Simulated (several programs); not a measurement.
## ZnCdS2 (ordering on zincblende) from semi-empirical methods to plane-wave DFT

ZnCdS2 as one 4-atom ordering (P-4m2) on the zincblende lattice, relaxed with r2SCAN in the unnamed code, was computed with several methods. Space group P-4m2 (No. 115), tetragonal; a = 3.957 Å, c = 5.700 Å in the conventional setting, 22.32 Å³ an atom. Zn is surrounded by 4 S at 2.35 Å; S is surrounded by 2 Zn at 2.35 Å and 2 Cd at 2.53 Å; Cd is surrounded by 4 S at 2.53 Å. These are computed values for a spin-unpolarised cell that may be hypothetical; none is a measurement.

```
Zn S Cd
1.0
     3.95734    0.00000    0.00000
     0.00000    3.95734    0.00000
     0.00000    0.00000    5.70013
Zn S Cd
1 2 1
Direct
  0.00000 0.00000 0.00000
  0.00000 0.50000 0.22403
  0.50000 0.00000 0.77597
  0.50000 0.50000 0.50000
```

Gaps and times are for a single point on this cell; volume and bulk modulus come from each method's own relaxation or energy curve at fixed shape, which is too stiff where a cell has free coordinates or axes. Times are rough, from shared hosts (Arm Neoverse V2). A dagger marks a closed or tiny gap in a crystal that DFT finds insulating: a failure of the method or a wrong SCF state. A double dagger marks a value from a curve with shape and coordinates held. A star marks a curve whose lowest point is an end point. PM6 (MOPAC), PM7 (MOPAC), GFN1-xTB (tblite), GFN2-xTB (tblite) treat a cluster of cells at its zone centre, which samples few k points: where these miss a band edge, the gap comes out too large for that reason alone. Gaps from k meshes are read at a limited set of points (mesh, symmetry points, PBE's band edges), so each method's own least gap may be somewhat smaller. Force fields have no electrons; where one was fitted to this phase, its volume and modulus reflect the fit. xTB and the PM methods were fitted mostly to molecules, and can miss a solid's gap by electronvolts. Minimal bases can be far off for gaps. Times of the plane-wave ladder aren't listed, since it ran on unlike processors and cards. GLLB-SC's gap includes the derivative discontinuity. G0W0 is at finite bands, cutoff and mesh. d marks a direct gap, i an indirect one (no mark: not told apart), a dash a value that wasn't computed or didn't pass its checks.

| method | kind | gap (eV) | own volume (Å³/atom) | bulk modulus (GPa) | atoms computed | processor time |
| --- | --- | --- | --- | --- | --- | --- |
| CdTeZnSeHgS0.sw (LAMMPS) | force field | – | 22.16 | 75‡ | 4 | – |
| light PBE (260 eV and a coarse mesh) | light plane-wave | 1.40 d | – | – | 4 | 1.3 s |
| GFN1-xTB (tblite) | tight binding | 0.00† | 24.74*‡ | 45*‡ | cluster | – |
| GFN2-xTB (tblite) | tight binding | 0.63 | 23.63‡ | 39‡ | cluster | – |
| PBE/SZV (CP2K) | small basis | 1.29 d | 22.33‡ | 85‡ | 4 | – |
| PM7 (MOPAC) | semi-empirical | 5.78 | 22.48‡ | 112‡ | cluster | – |
| PBE | semilocal | 1.44 d | 22.94 | 61‡ | 4 | – |
| PBE/single zeta (GPAW) | small basis | 1.40 d | – | – | 4 | – |
| r2SCAN | semilocal | 1.93 d | 22.32 | 69‡ | 4 | – |
| GLLB-SC (GPAW) | model potential | 2.73 | – | – | 4 | – |
| PBE/DZVP (CP2K) | small basis | 1.42 d | 23.20‡ | 60‡ | 4 | – |
| PM6 (MOPAC) | semi-empirical | 2.66 | – | – | cluster | – |
| PBE+SOC | semilocal | 1.43 d | – | – | 4 | – |
| HSE06 | hybrid | 2.55 d | – | – | 4 | – |
| PBE0 | hybrid | 3.21 d | – | – | 4 | – |
| G0W0@PBE (120 eV screening cutoff) | many-body | 2.37 | – | – | 4 | – |

Against HSE06 (2.55 eV) and with closed or daggered gaps left aside, the nearest gap at the points sampled is that of PM6 (MOPAC) (+0.11 eV) and the farthest that of PM7 (MOPAC) (+3.23 eV). HSE06 is only a yardstick of convenience, and nearness to it can be luck.

Volumes against r2SCAN's: CdTeZnSeHgS0.sw (LAMMPS) -0.7 %, PBE +2.8 %.

Only the rows marked +SOC include spin-orbit coupling.
